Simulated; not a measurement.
input.yaml

```yaml
crystal:
  lattice:
    - [2.7941920611, 0.0, 0.0]
    - [-1.3970960306, 2.419841308, 0.0]
    - [0.0, 0.0, 8.9701576946]
  atoms:
    - { symbol: Ru, position: [0.0, 0.0, 1.0] }
    - { symbol: Ru, position: [0.0, 0.0, 0.5] }
    - { symbol: Ru, position: [0.3333333333, 0.6666666667, 0.25] }
    - { symbol: Ru, position: [0.6666666667, 0.3333333333, 0.75] }
hamiltonian:
  xc: rpbe
  pseudopotentials:
    kind: paw
    paw:
      Ru: "pseudopotentials/Ru.paw"
basis:
  ecutwfc: 420
  fft_grid_basis: typed
kpoints:
  mp_grid: { grid: [15, 15, 4], shift: [0, 0, 0] }
magnetization:
  spin_polarized: false
scf:
  occupations: { method: fermi_dirac, width: 0.1 }
  lower_state_search: "off"
output:
  stress: true
```

Terminal output

```
Engine: dft, aarch64-unknown-linux-gnu
Pseudopotentials: kind: paw
Pseudopotential: Ru, paw, valence charge 16, recommended cutoff 420 eV (normal) 
Functional definition: RPBE
  parameter kappa = 0.804
  parameter beta = 0.06672455060314922
  exchange = rpbe_x(kappa = kappa, mu = beta*pi^2/3)
  correlation = pbe_c(beta = beta)
Crystal: 4 atoms, lattice volume = 60.652 Å³
Basis set: ecut = 420 eV, 1205 PW (Γ)
Bands: 39, of which v1, the nominal top of the filled ones, is band 32 counted from 1 (31 counted from 0)
Symmetry: 24 space group operations
Space group: P63/mmc (ITA 194), of the structure as read, at distance tolerance 3.9e-5 Å
k-points: 81 of 900
Non-local potential: Ru, projectors of the file, l = 0: 3, l = 1: 2, l = 2: 2, l = 3: 1
PAW form: soft (Blöchl's): semilocal exchange-correlation on the pseudo side does not see the compensation charge
PAW frozen core: Ru, regenerated for the run's functional, and the local potential with it (the file was generated under x = pbe(κ = 0.804, μ = 0.2195149727645171), c = pbe(β = 0.06672455060314922))
PAW one-centre angular grid: Ru, 590 points (default); XC on 64 Gauss nodes
Initial density: superposition of atomic densities (neutral atoms: chi_scale 0, normalization atom), corrected by the library's trained network
Initial wavefunctions: pseudopotential atomic-orbital guess
Functional: x = rpbe, c = pbe(β = 0.06672455060314922)
SCF iter   1: F=—  HF=-23543.392493 eV  |F-HF|=—  |Δ(HF+E_count)|=         —  Δρ=7.90e-3  dr2=1.40e-2  ethr=1.77e-3  ⟨swp⟩=4.6  Hψ=9927  notcnv=0
SCF iter   2: F=—  HF=-23543.395999 eV  |F-HF|=—  |Δ(HF+E_count)|=   3.51e-3  Δρ=4.37e-3  dr2=3.99e-3  ethr=2.19e-5  ⟨swp⟩=2.1  Hψ=6279  notcnv=0
SCF iter   3: F=—  HF=-23543.397292 eV  |F-HF|=—  |Δ(HF+E_count)|=   1.29e-3  Δρ=5.24e-4  dr2=8.79e-5  ethr=6.23e-6  ⟨swp⟩=2.0  Hψ=4382  notcnv=0
SCF iter   4: F=—  HF=-23543.397300 eV  |F-HF|=—  |Δ(HF+E_count)|=   7.35e-6  Δρ=1.18e-4  dr2=6.00e-6  ethr=1.37e-7  ⟨swp⟩=2.1  Hψ=5303  notcnv=0
SCF iter   5: F=—  HF=-23543.397300 eV  |F-HF|=—  |Δ(HF+E_count)|=   5.91e-8  Δρ=2.99e-5  dr2=3.76e-7  ethr=9.38e-9  ⟨swp⟩=2.2  Hψ=4892  notcnv=0
SCF iter   6: F=-23543.397300 eV  HF=-23543.397300 eV  |F-HF|=4.75e-9  |Δ(HF+E_count)|=   8.05e-9  Δρ=6.93e-6  dr2=1.51e-8  ethr=1.56e-10  ⟨swp⟩=4.0  Hψ=11152  notcnv=0
SCF 1 converged in 6 iterations: F = -23543.397300 eV  dr2 = 1.51e-8
SCF converged after 6 iterations
Free energy (F): -23543.397300 eV
Harris-Foulkes:  -23543.397300 eV  (|F-HF|=4.75e-9)
Internal energy: -23543.233214 eV  (E = F + TS)
E sigma→0 (E₀):  -23543.315257 eV
Entropy (-TS):   -0.164085 eV (-41.021 meV/atom)
Fermi energy:    20.569188 eV
--- Per-component energies (eV) ---
  E_band       = -379.642514
  E_kinetic    = 2042.151861
  E_local      = -5486.775026  (includes V_loc(G=0)·N_el)
  E_nonlocal   = 1368.475950
  E_hartree    = 1764.219039
  E_xc         = -757.211058
  E_vxc        = -948.877846  (∫ρ·V_xc dr)
  E_paw        = -13870.905188  (= ΣΔE_a)
  E_vpaw       = -883.055421  (= ΣTr[D̂ρ^β])
  E_aug_tail   = -0.000572  (compensation charges beyond the density's cutoff)
  E_ewald      = -8602.787432
  E_core_change = -0.400788  (= ΣΔE_core)
  E_smearing   = -0.164085  (= −TS)
  E_closure    = -0.000000  (closes the sum)
  Σ components = -23543.397300   (vs F -23543.397300, Δ=0.00e0)
--- Stress (GPa, compression-positive) ---
      -18.623427       0.000000       0.000000
       -0.000000     -18.623427       0.000000
        0.000000       0.000000     -18.429893
  P = ⅓ Tr σ = -18.5589 GPa (-185.589 kbar)
```

The RPBE equation of state behind this (4 atoms in its input) needed 4 s (wall time) on 2 threads (processor not recorded). The program was a development build.
